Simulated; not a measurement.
## B₅C₂: a bulk modulus from differences

It was reached by relaxing an invented guess, and it needn't be the stable form of this composition.

These are results of an electronic-structure code, DFT PBE, scalar-relativistic, plane waves, PAW, not measurements. Plane waves to 420 eV, a 6×6×6 mesh through Γ for the 14-atom cell and 0.02 eV Gaussian smearing; no spin polarisation.

```cif
data_structure
_symmetry_space_group_name_H-M 'P 1'
_symmetry_Int_Tables_number 1
_cell_length_a 4.9419
_cell_length_b 4.9419
_cell_length_c 4.7546
_cell_angle_alpha 111.423
_cell_angle_beta 111.423
_cell_angle_gamma 67.909
_cell_volume 96.60
loop_
_atom_site_label
_atom_site_type_symbol
_atom_site_fract_x
_atom_site_fract_y
_atom_site_fract_z
_atom_site_occupancy
B1 B 0.79429 0.31558 0.21353 1
B2 B 0.68442 0.20571 0.78647 1
B3 B 0.20571 0.68442 0.78647 1
B4 B 0.31558 0.79429 0.21353 1
B5 B 0.67079 0.99345 0.00637 1
B6 B 0.32921 0.00655 0.99363 1
B7 B 0.99345 0.67079 0.00637 1
B8 B 0.00655 0.32921 0.99363 1
B9 B 0.79042 0.79042 0.67679 1
B10 B 0.20958 0.20958 0.32321 1
C1 C 0.57905 0.57905 0.41845 1
C2 C 0.42095 0.42095 0.58155 1
C3 C 0.99944 0.99944 0.33844 1
C4 C 0.00056 0.00056 0.66156 1
```

The cell was set to several volumes, with shape and atoms relaxed at each where symmetry leaves them free. Pressure is positive in compression, and energies count from the lowest row.

| row | V (Å³/atom) | P (GPa) | ΔE (meV/atom) | gap on mesh (eV) |
| --- | --- | --- | --- | --- |
| 1 | 6.072 | 41.39 | 96.9 | 2.53 |
| 2 | 6.279 | 28.74 | 51.8 | 2.53 |
| 3 | 6.486 | ? | ? | ? |
| 4 | 6.693 | 8.27 | 5.2 | 2.53 |
| 5 | 6.900 | 0.01 | 0.0 | 2.53 |
| 6 | 7.107 | -7.12 | 4.7 | 2.53 |
| 7 | 7.314 | -13.27 | 18.0 | 2.53 |
| 8 | 7.590 | -20.02 | 46.9 | 2.50 |

Question: Find B = −V·ΔP/ΔV from rows 4 and 6 and from rows 1 and 2, and from the two its slope B′ and its value B0 at zero pressure.

Answer: Rows 4 and 6 give −(6.693 + 7.107)/2 × (-7.12 − (8.27))/(7.107 − 6.693) = 256.5 GPa at a mean pressure of 0.57 GPa. Rows 1 and 2 give −(6.072 + 6.279)/2 × (28.74 − (41.39))/(6.279 − 6.072) = 377.4 GPa at a mean pressure of 35.06 GPa. So B′ = (377.4 − 256.5)/(35.06 − (0.57)) = 3.51 and B0 = 256.5 − 3.51 × (0.57) = 254.5 GPa. A third-order Birch–Murnaghan fit to all the energies gives B0 = 254.4 GPa and B′ = 3.8.

Question: Estimate the pressure and energy of row 3.

Answer: From row 5, V0 = 6.900 × (1 + (0.01)/254.5) = 6.900 Å³/atom. Murnaghan's form P = (B0/B′)·[(V0/V)^B′ − 1] gives (254.5/3.51) × [(6.900/6.486)^3.51 − 1] = 17.59 GPa; the computed pressure is 17.78 GPa, so the estimate is off by -0.19 GPa. The work of compression from row 4, with the mean of the two pressures, gives ΔE = 5.2 + (17.59 + 8.27)/2 × (6.693 − 6.486)/160.2 × 1000 = 21.9 meV/atom (1 eV/Å³ = 160.2 GPa); the computed value is 21.9 meV/atom.

Question: Fit the gap against pressure through the other rows and estimate it at the computed pressure of row 3.

Answer: Over the 7 rows the mean pressure is 5.4286 GPa and the mean gap is 2.526 eV. The sums of products of deviations are S_xx = 3029 and S_xy = 0.7635, so the slope is 0.7635/3029 = 0.0002521 (r = 0.50, rms misfit 0.01 eV). At 17.78 GPa the line gives 2.526 + (0.0002521) × (17.78 − 5.4286) = 2.53 eV. The computed value is 2.53 eV, so the line is off by 0.00 eV, no more than the largest miss among the fitted rows (0.02 eV). The rows follow a line poorly: the gap bends, or the lowest transition changes along the series.

Kohn–Sham gaps at this level usually fall short of measured ones. All volumes keep the k mesh of the relaxed cell. A later test with randomly moved atoms came back to the same energy, though modes that don't fit the test's cell weren't probed.

Wall-clock times with 14 atoms in the input, where recorded: PBE cell relaxation (2 runs), 22 to 26 s each; PBE fixed-volume relaxation (7 runs), 40 to 62 s each. They ran on one thread of Intel Xeon 6975P-C (Granite Rapids). Launch command: `dft run input.yaml --threads 1 --pin off --max-ram 2560MiB --backend cpu --events-out ev --progress --plain --runs-dir out`. The times give a sense of scale, and aren't a controlled comparison. The hosts were shared, so the times are rough. The program was a development build.
